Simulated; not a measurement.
Wurtzite BaO (it has left that coordination), relaxed with r2SCAN: the symmetry is P6_3/mmc (No. 194, hexagonal); conventional cell a = 4.538 Å, c = 5.577 Å, 24.87 Å³ an atom. Around Ba lie 5 O at 2.62–2.79 Å; around O lie 5 Ba at 2.62–2.79 Å. One-shot G0W0@PBE in a plane-wave code on a 6×6×2 mesh (contour deformation, no spin-orbit coupling), from a PBE gap of 2.255 eV over the mesh points (the G0W0 gap is indirect on the mesh); the number N of bands summed and the screening cutoff rise together. The calculation is spin-unpolarised, and the structure need not be a phase that has been made.

```csv
N,cutoff (eV),1000/N,G0W0 gap (eV)
177,80,5.650,2.953
390,140,2.564,3.175
```

Task: Lay a straight line in 1000/N through these rows.

Result: The slope is -0.0719 eV per unit of 1000/N and the intercept 3.359 eV.

Task: Predict the gap at N = 703 (210 eV).

Result: 3.359 + (-0.0719) × 1.422 = 3.257 eV; the run gives 3.312 eV, +0.055 eV from the line.

Task: With that run's result added, what limit do the last two rows suggest?

Result: Their slope is (3.312 − 3.175)/(1.422 − 2.564) = -0.1200, which meets 1/N = 0 at 3.48 eV, against 3.359 eV from the first line. The slope steepens, so 1/N isn't yet asymptotic and the true limit probably lies higher still; the k mesh isn't extrapolated.

Spin-orbit coupling is left out.

Cost: 3 timed runs behind this (inputs of 4 atoms) took 81 s to 30 min of wall time each, on 2 threads of Arm Neoverse V2. Launch command: `dft run input.yaml --threads 2 --pin off --max-ram 3686MiB --backend cpu --events-out ev --progress --plain --runs-dir out`. The hosts were shared, and the program was a development build.
